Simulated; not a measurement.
# LiYTl$_{2}$Cl$_{6}$: settings compared

The input file (plane waves):

```yaml
crystal:
  lattice:
    - [0.0, 4.955769, 4.955769]
    - [4.955769, 0.0, 4.955769]
    - [4.955769, 4.955769, 0.0]
  atoms:
    - { symbol: "Y", position: [0.0, 0.0, 0.0] }
    - { symbol: Cl, position: [0.74954, 0.25046, 0.25046] }
    - { symbol: Cl, position: [0.25046, 0.74954, 0.25046] }
    - { symbol: Cl, position: [0.25046, 0.74954, 0.74954] }
    - { symbol: Cl, position: [0.74954, 0.25046, 0.74954] }
    - { symbol: Cl, position: [0.25046, 0.25046, 0.74954] }
    - { symbol: Cl, position: [0.74954, 0.74954, 0.25046] }
    - { symbol: Li, position: [0.5, 0.5, 0.5] }
    - { symbol: Tl, position: [0.25, 0.25, 0.25] }
    - { symbol: Tl, position: [0.75, 0.75, 0.75] }
  symmetry: { tolerance: 0.0003 }
kpoints:
  mp_grid: { grid: [3, 3, 3], shift: [0, 0, 0] }
magnetization:
  spin_polarized: false
scf:
  occupations: { method: fermi_dirac, width: 0.0394 }
hamiltonian:
  pseudopotentials: { kind: paw }
  xc: pbe
basis:
  ecutwfc: 420
output:
  forces: true
  stress: true
  eigenvalues: true
  write_density: true
  write_potential: true
  elf: true
  volumetric_format: npy
```

Run with:

```bash
dft run input.yaml --threads 1 --pin off --max-ram 2560MiB --backend cpu --events-out ev --progress --plain --runs-dir out
```

Origin of the cell: a known structure type with other elements, at an estimated volume, so it need not be a known compound.

Output of this run (shortened):

```
SCF iter   1: F=—  HF=-33434.966995 eV  Δρ=8.46e-4  dr2=7.10e-3
SCF iter   2: F=—  HF=-33434.964468 eV  Δρ=3.48e-4  dr2=7.61e-4  defer=3
SCF iter   3: F=—  HF=-33434.964393 eV  Δρ=1.39e-4  dr2=4.31e-5  defer=3
SCF iter   4: F=—  HF=-33434.964264 eV  Δρ=3.21e-5  dr2=3.78e-6  defer=3
SCF iter   5: F=—  HF=-33434.964267 eV  Δρ=9.23e-6  dr2=2.66e-7  defer=3
SCF iter   6: F=-33434.964268 eV  HF=-33434.964268 eV  Δρ=1.78e-6  dr2=6.97e-9
SCF 1 converged in 6 iterations: F = -33434.964268 eV  dr2 = 6.97e-9
SCF converged after 6 iterations
Free energy (F): -33434.964268 eV
Harris-Foulkes:  -33434.964268 eV  (|F-HF|=4.75e-9)
Internal energy: -33434.964268 eV  (E = F + TS)
E sigma→0 (E₀):  -33434.964268 eV
Fermi energy:    6.159392 eV
--- Per-component energies (eV) ---
  E_band       = -370.211441
  E_kinetic    = 1970.246931
  E_local      = -4231.914358  (includes V_loc(G=0)·N_el)
  E_nonlocal   = 824.317281
  E_hartree    = 1445.316141
  E_xc         = -1296.023081
  E_vxc        = -1238.473616  (∫ρ·V_xc dr)
  E_paw        = -27125.980475  (= ΣΔE_a)
  E_vpaw       = -585.020927  (= ΣTr[D̂ρ^β])
  E_aug_tail   = 0.000633  (compensation charges beyond the density's cutoff)
  E_ewald      = -5020.927339
  E_smearing   = -0.000000  (= −TS)
  Σ components = -33434.964268   (vs F -33434.964268, Δ=0.00e0)
--- Forces (eV/Å), atoms counted from 1 ---
  atom   1  Y     -0.000000     0.000000    -0.000000
  atom   2  Cl     1.254796    -0.000000    -0.000000
  atom   3  Cl     0.000000     1.254796     0.000000
  atom   4  Cl    -1.254796     0.000000     0.000000
  atom   5  Cl     0.000000    -1.254796     0.000000
  atom   6  Cl     0.000000     0.000000     1.254796
  atom   7  Cl    -0.000000    -0.000000    -1.254796
  atom   8  Li     0.000000    -0.000000    -0.000000
  atom   9  Tl     0.000000    -0.000000     0.000000
  atom  10  Tl     0.000000    -0.000000     0.000000
  max |Σ_I F_I| component: 4.44e-16 eV/Å
--- Stress (GPa, compression-positive) ---
        6.602205       0.000000       0.000000
        0.000000       6.602205      -0.000000
        0.000000       0.000000       6.602205
  P = ⅓ Tr σ = 6.6022 GPa (66.022 kbar)
```

The same input was run again with these changes:

1. `scf.mixing.algorithm` default → broyden; `scf.mixing.beta` default → 0.5; `scf.eigensolver.kind` default → davidson; `basis.precision` default → f64; `kpoints.mp_grid.grid` [3, 3, 3] → [1, 1, 1]
2. `scf.occupations.method` fermi_dirac → gaussian; `scf.occupations.width` 0.0394 → 0.001
3. `basis.xc_grid` default → 2
4. `kpoints.mp_grid.shift` [0, 0, 0] → [0.5, 0.5, 0.5]

| run | end | SCF iterations | P (GPa) | max force component (eV/Å) | gap on mesh (eV) | moment (μB) | ΔE(σ→0) (meV/atom) |
| --- | --- | --- | --- | --- | --- | --- | --- |
| base | converged | 6 | 6.60 | 1.255 | 4.71 | – | 0 |
| 1 | converged | 8 | 5.15 | 1.162 | 5.06 | – | -78.70 |
| 2 | converged | 6 | 6.60 | 1.255 | 4.71 | – | 0.00 |
| 3 | converged | 6 | 6.60 | 1.255 | 4.71 | – | 0.00 |
| 4 | converged | 6 | 6.61 | 1.255 | 4.45 | – | 0.13 |

Energies are compared only where functional, datasets, charge and starting cell are the same.

Not properties of the system: run 1 (too coarse or loose: `kpoints.mp_grid.grid` = [1, 1, 1]).

Caveats of the base run: no spin-orbit coupling, though heavy elements are present.

Run 4: the k mesh keeps only part of the crystal's symmetry.

The base run took 3 s on 1 thread of Intel(R) Xeon(R) Platinum 8488C (Sapphire Rapids), with other jobs on the host, peak memory 0.54 GiB, from the program's own first density.
